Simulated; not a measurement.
## Two states of CrCdF₆

```
Cd Cr F
1.0
     5.36731    0.00000    0.00000
    -2.79037   -9.06133    0.00000
     0.00000    0.00000   13.37653
Cd Cr F
1 1 6
Direct
  0.70943 0.20952 0.11903
  0.06643 0.90815 0.01936
  0.62151 0.42318 0.14398
  0.81993 0.74952 0.02607
  0.23749 0.55129 0.08827
  0.79799 0.96649 0.08801
  0.31876 0.09359 0.04401
  0.18233 0.86670 0.14649
```

The numbers come from plane-wave PAW DFT: PBE, 420 eV, 4×2×1 (shifted by 0.5, 0, 0 steps) k points, fermi-dirac occupations (width 0.1 eV). Nothing was relaxed.

State A: Cr2 up, F5 up (collinear spin). State B: Cr2 up, F5 down (collinear spin).

Task: Compare the two self-consistent states.

Result: They are level within 1 meV an atom.

| state | free energy (meV/atom) | largest moment in a small sphere (μB) | net moment (μB/cell) | gap on mesh (eV) | pressure (GPa) | largest force (eV/Å) |
| --- | --- | --- | --- | --- | --- | --- |
| A | 0.6 | 1.92 | 3.42 | 0.17 | -1.1 | 5.80 |
| B | 0.0 | 1.92 | 2.00 | 0.18 | -1.1 | 5.80 |

Origin: a slab in vacuum, so it need not be a known compound. Caveats: the exchange-correlation potential is rough where the density is thin; semilocal functionals often miss the gap of such magnets; the k mesh is coarse if the cell is a metal; atoms or cell far from equilibrium; the gap is not wide against the smearing; stress is the mean over slab and vacuum.

Timing: of two timed runs behind this (inputs of 8 atoms), the shorter took 40 s of wall time and the longer 48 s, on 4 threads (processor not recorded). The program was a development build.
